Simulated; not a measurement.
# LaCo2B2 (ThCr2Si2 type): other levels of theory at one geometry

The task here is to estimate one member of a computed series from the others.

Method: DFT at several levels, plane waves, PAW.

2 further runs of the same task are left out: 2 that didn't finish.

### The structure to begin with

It takes space group I4/mmm (No. 139, tetragonal). Conventional cell: a = 3.597 Å, b = 3.597 Å, c = 10.265 Å, α = 90.00°, β = 90.00°, γ = 90.00°. Around La (site symmetry 4/mmm) lie 10 B at 3.07 to 3.42 Å and 8 Co at 3.13 Å. Co (site symmetry -4m2) has 4 B at 1.99 Å as nearest neighbours. B (site symmetry 4mm) is surrounded by 4 Co at 1.99 Å.

Structure file:

```
La Co B
1.0
    -1.79858    1.79858    5.13272
     1.79858   -1.79858    5.13272
     1.79858    1.79858   -5.13272
La Co B
1 2 2
Direct
  0.00000 0.00000 0.00000
  0.75000 0.25000 0.50000
  0.25000 0.75000 0.50000
  0.33293 0.33293 0.00000
  0.66707 0.66707 0.00000
```

This cell comes from an earlier session at PBE: 13.283 Å³/atom at 0.00 GPa, on a 10×10×10 mesh, a metal on this mesh, no moment left.

Levels to run: PBE+SOC, moments along [001]; r²SCAN; PBEsol; LDA. Hardware: 4 threads of Intel Xeon Platinum 8488C (Sapphire Rapids), shared host.

The first run:

input.yaml

```yaml
crystal:
  lattice:
    - [-1.7985788348, 1.7985788348, 5.1327220262]
    - [1.7985788348, -1.7985788348, 5.1327220262]
    - [1.7985788348, 1.7985788348, -5.1327220262]
  atoms:
    - { symbol: La, position: [0.0, 0.0, 0.0] }
    - { symbol: Co, position: [0.75, 0.25, 0.5], spin: 1.5, spin_axis: [0.0, 0.0, 1.0] }
    - { symbol: Co, position: [0.25, 0.75, 0.5], spin: 1.5, spin_axis: [0.0, 0.0, 1.0] }
    - { symbol: B, position: [0.332932679, 0.332932679, 0.0] }
    - { symbol: B, position: [0.667067321, 0.667067321, 0.0] }
basis:
  ecutwfc: 420
  ecutrho_ratio: 4
kpoints:
  mp_grid: { grid: [10, 10, 10] }
hamiltonian:
  xc: pbe
scf:
  occupations: { method: gaussian, width: 0.05 }
output:
  forces: true
  stress: true
  eigenvalues: true
  populations: true
  hubbard: { sites: [{ species: La, l: f }] }
  dos: { projected: true, de: 0.02 }
  write_density: true
  write_potential: true
  elf: true
  volumetric_format: npy
magnetization:
  noncollinear: true
  spin_orbit: true
```

Run with:

```console
> dft run input.yaml --threads 4 --pin off --max-ram 8192MiB --backend cpu --events-out ev --progress --plain --runs-dir out
```

Steps of the session up to this table: PBE+SOC, moments along [001]; r²SCAN; PBEsol; LDA.

One of the session's tables, all rows but one given; the rest of the session is left out.

```
                       level  pressure (GPa)
                         PBE             0.0
                         LDA            -9.7
                      PBEsol            -5.4
PBE+SOC, moments along [001]             0.0
                      r²SCAN               ?
```

Q: Estimate the row for r²SCAN from the others.

The run gave: pressure (GPa): -2.2. In the column «pressure (GPa)» it lies between PBEsol (-5.4) and PBE (0.0).

The pressure runs from -9.7 GPa (LDA) to 0.0 GPa (PBE); a negative pressure means that level wants a smaller cell, a positive one a larger cell. Total energies of different levels have different zeros and can't be compared.

Limits of these values: Warnings in the runs' records: seeded moment not kept, stress scf threshold loose, stability check not made.

Cost: 5 timed runs behind this (inputs of 5 atoms) took 5 to 63 s of wall time each (median 27 s), on 4 threads of Intel Xeon Platinum 8488C (Sapphire Rapids). Among them: LDA single point, 5 s; PBEsol single point, 5.8 s; r2SCAN single point, 30 s; PBE single point with spin-orbit coupling, 63 s. This isn't a like-for-like benchmark. The machines were shared, so the times are rough. The program was a development build.
